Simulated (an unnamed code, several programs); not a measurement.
An ordered 8-atom cell of Al3BP4 on the zincblende lattice (P-43m), relaxed with r2SCAN in the unnamed code (plane waves, PAW): it is cubic, P-43m (No. 215); conventional cell a = 5.256 Å, 18.15 Å³ an atom. B is surrounded by 4 P at 2.06 Å; P is surrounded by 1 B at 2.06 Å and 3 Al at 2.35 Å; Al is surrounded by 4 P at 2.35 Å. The cell was then scaled with its shape and fractional coordinates held, which makes it stiffer than a relaxed compression. (Calculated; spin-unpolarised; the phase may be known or hypothetical.)

| V (Å³/atom) | E (meV/atom) |
| --- | --- |
| 17.056 | 23.43 |
| 18.145 | 0.00 |
| 18.689 | 4.98 |
| 19.234 | 19.02 |

Q: Pass a cubic E = c₀ + c₁u + c₂u² + c₃u³, with u = V − 18.281 Å³, through these points.

A: c₀ = 0.31, c₁ = +4.676, c₂ = 17.236, c₃ = -1.6213 (meV and Å³).

Q: Where is the minimum, and what bulk modulus follows?

A: dE/du = 0 at u = -0.133, so V₀ = 18.15 Å³. B = V₀ d²E/dV² = 18.15 × (2c₂ + 6c₃u) = 18.15 × 35.767 = 649 meV/Å³, and 1 meV/Å³ is 0.16022 GPa: 104 GPa. A third-order Birch-Murnaghan fit to all five points gives 18.15 Å³ and 103 GPa.

Q: Predict the energy and the pressure at the withheld volume, 17.601 Å³.

A: With u = -0.680: E ≈ 5.61 meV and P = −dE/dV ≈ +3.37 GPa. The run gives 5.58 meV and, from its stress, +3.36 GPa.

Run times: 5 of the runs behind this (r2SCAN single point; inputs of 8 atoms) took 4.3 to 4.4 s of wall time each (median 4.4 s), on 2 threads of Arm Neoverse V1. Launch command: `dft run input.yaml --threads 2 --pin off --max-ram 3686MiB --backend cpu --events-out ev --progress --plain --runs-dir out`. The hosts were shared, so the times are rough. The unnamed code was a development build.
